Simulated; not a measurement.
Computed with an electronic-structure code, DFT PBE, scalar-relativistic, plane waves, PAW. Cutoff 420 eV, Γ-centred meshes of about 0.25 Å⁻¹ or finer for metals and 0.3 Å⁻¹ for insulators (2π included), Gaussian smearing. No spin polarisation.

These are static total energies at zero pressure.

Compare these two cells of Si4Se3, each relaxed at this level.

A.

```xyz
7
Lattice="-3.4924 3.4924 3.8921 3.4924 -3.4924 3.8921 3.4924 3.4924 -3.8921" Properties=species:S:1:pos:R:3 pbc="T T T"
Si   -1.7954    3.4924    3.1103
Si    1.7954    3.4924    3.1103
Si    3.4924   -1.7954    3.1103
Si    3.4924    1.7954    3.1103
Se    0.0000    3.4924    1.4582
Se    3.4924    0.0000    1.4582
Se    0.0000    0.0000    5.0091
```

B.

```xyz
14
Lattice="3.6817 0.0000 0.0000 0.0000 3.8192 0.0000 0.0000 0.0000 27.2201" Properties=species:S:1:pos:R:3 pbc="T T T"
Si    1.8409    1.9096   22.0109
Si    1.8409    0.0000   20.6669
Si    0.0000    1.9096    4.5610
Si    1.8409    0.0000    1.7926
Si    1.8409    1.9096    3.1517
Si    0.0000    1.9096   11.2575
Si    1.8409    0.0000   14.0257
Si    0.0000    0.0000   12.6174
Se    0.0000    1.9096   23.4607
Se    0.0000    0.0000   19.2179
Se    0.0000    0.0000    5.9733
Se    0.0000    0.0000    0.3346
Se    1.8409    1.9096    9.8015
Se    1.8409    1.9096   15.4395
```

Problem. Which is lower in energy, and by how much?

Solution. B is lower, by 0.34 eV/atom. A has space group I4mm (No. 107), 27.1 Å³/atom and no gap on its mesh; B has space group Pmm2 (No. 25), 27.3 Å³/atom and no gap. Counting Se atoms around Si (those within 1.25 times the shortest such distance or 1.15 times the sum of covalent radii, 1.27 where that leaves under three; a plus sign parts nearer from farther groups; the shortest distance is added where it exceeds 1.18 times the sum of covalent radii; a slash parts the counts of unlike sites), A has Si 2+1 and B has Si 2/8 from 3.9 Å. A holds Si–Si units of three or more atoms (shortest 2.40 Å); B holds Si–Si nets (shortest 2.32 Å). Both come from trial cells of a structure search.

No dispersion correction is applied, so the spacing and binding between layers, chains or molecules are poorly described (Pmm2), and this can change margins and order among such cells. The zero gap of Pmm2 may come from the functional, which often closes small gaps, or the cell may be a true semimetal. Cells relaxed within their symmetry can be saddle points.

Of two of the runs behind this (PBE cell relaxation; inputs of 7 to 14 atoms), the shorter needed 4.5 min of wall time and the longer 36 min, on one thread of Intel Xeon at 2.5 GHz (Skylake/Cascade Lake). Launch command: `dft run input.yaml --threads 1 --pin off --max-ram 2560MiB --backend cpu --events-out ev --progress --plain --runs-dir out`. The hosts were shared with other jobs. The program was a development build.
